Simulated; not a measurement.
Here is an unrelaxed guess for ZrTi3Si8.

```
Zr Ti Si
1.0
     2.45012   -4.37510    0.00000
     2.45012    4.37510    0.00000
     0.00000    0.00000    8.45555
Zr Ti Si
1 3 8
Direct
  0.00000 0.00000 0.50000
  0.50000 0.00000 0.75000
  0.00000 0.50000 0.25000
  0.50000 0.50000 0.00000
  0.50000 0.00000 0.08300
  0.00000 0.50000 0.58300
  0.50000 0.00000 0.41700
  0.00000 0.50000 0.91700
  0.00000 0.00000 0.16700
  0.50000 0.50000 0.66700
  0.00000 0.00000 0.83300
  0.50000 0.50000 0.33300
```

The calculation used DFT PBE, scalar-relativistic, plane waves, PAW. Cutoff 420 eV; k points 4×4×2 on the computed 12-atom cell (Γ-centred); Gaussian smearing, width 0.10 eV; no spin polarisation.

Energies over the elements count from the elements' standard structures at the same level, with no fitted energy shifts.

Task: How far from equilibrium is it?

Result: The pressure is -2.0 GPa (the mean over three directions, positive in compression), the largest force is 0.60 eV/Å, and the energy is −0.52 eV/atom against the elements. The shortest distance is 2.60 Å.

Task: Is it a good guess?

Result: A good one: relaxing gains under 0.1 eV/atom (the start's value is from the coarse mesh, so the gain is rough) in 11 ionic steps and ends at −0.54 eV/atom on the finer mesh. The symmetry stays C222 (No. 21). The volume per atom shrinks by 1.7 %, from 15.1 to 14.9 Å³. The shortest distance goes from 2.60 Å (Ti–Si and Zr–Si) to 2.56 Å (Si–Si). Conventional cell: a = 4.886 Å, b = 8.685 Å, c = 8.398 Å. Around Zr lie 4 Si at 2.61 Å, 6 Si at 2.82–2.88 Å and 4 Ti at 3.27 Å; Ti on a site of symmetry 2 has 4 Si at 2.59–2.61 Å, 6 Si at 2.78–2.91 Å, 2 Ti at 3.25 Å and 2 Zr at 3.27 Å; Si on its first site is surrounded by 3 Si at 2.56–2.68 Å, 2 Ti at 2.59 Å, 3 Ti at 2.80 Å, 2 Si at 2.84 Å and 4 Si at 3.22–3.23 Å; 4 more sites not described.

The last run used a 10×10×6 mesh (in the run's order of axes) for its 12-atom cell and Gaussian smearing of 0.10 eV. The relaxation can't lower the symmetry of the start, and the grade says only how near the guess is to its own end. A structure relaxed within its symmetry needn't be a true minimum.

Wall-clock times with 12 atoms in the input, where recorded: PBE single point (2 runs), 3.8 to 19 s each; PBE cell relaxation (2 runs), 30 s to 4.1 min each. They ran on 4 threads of AMD EPYC 7R43 (Zen 3). Launch command: `dft run input.yaml --threads 4 --pin off --max-ram 8192MiB --backend cpu --events-out ev --progress --plain --runs-dir out`. Each time covers all that its run computed. The hosts were shared, so the times are rough. The program was a development build.
